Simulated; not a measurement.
Method: DFT PBE, scalar-relativistic, plane waves, PAW. All cells share a 420 eV cutoff and Γ-centred k meshes spaced at most about 0.3 Å⁻¹ (about 0.25 or finer for metals, 2π included). No spin polarisation.

These are static total energies at zero pressure.

Two forms of CaGe3N were relaxed alike.

A.

```
Ca Ge N
1.0
     4.99692    0.00000    0.00000
     0.00000    3.83828    0.00000
    -0.87071    0.00000    5.24740
Ca Ge N
1 3 1
Direct
  0.59498 0.50000 0.50451
  0.09585 0.00000 0.31025
  0.14414 0.50000 0.92828
  0.51545 0.00000 0.96310
  0.72188 0.00000 0.29386
```

B.

```
Ca Ge N
1.0
     3.51737    2.03075    2.34486
    -3.51737    2.03075    2.34486
     0.00000   -4.06151    2.34486
Ca Ge N
1 3 1
Cartesian
  0.0000 0.0000 0.0552
  -1.6058 0.9271 4.3835
  0.0000 -1.8542 4.3835
  1.6058 0.9271 4.3835
  0.0000 0.0000 4.8171
```

Question: Which form is favoured at zero pressure, and by what margin per atom?

Answer: A is lower, by 110 meV/atom. A has space group Pm (No. 6), 20.1 Å³/atom and no gap on its mesh; B has space group R3m (No. 160), 20.1 Å³/atom and no gap. Counting Ca or Ge atoms around N (for each partner element, those within 1.25 times its shortest distance or 1.15 times the sum of covalent radii, where it is the nearest in units of that sum or under 1.3), A and B both have N 4. Both come from invented guesses.

A magnetic state wasn't ruled out in cells without spin, among them Pm, R3m. Cells relaxed within their symmetry can be saddle points.
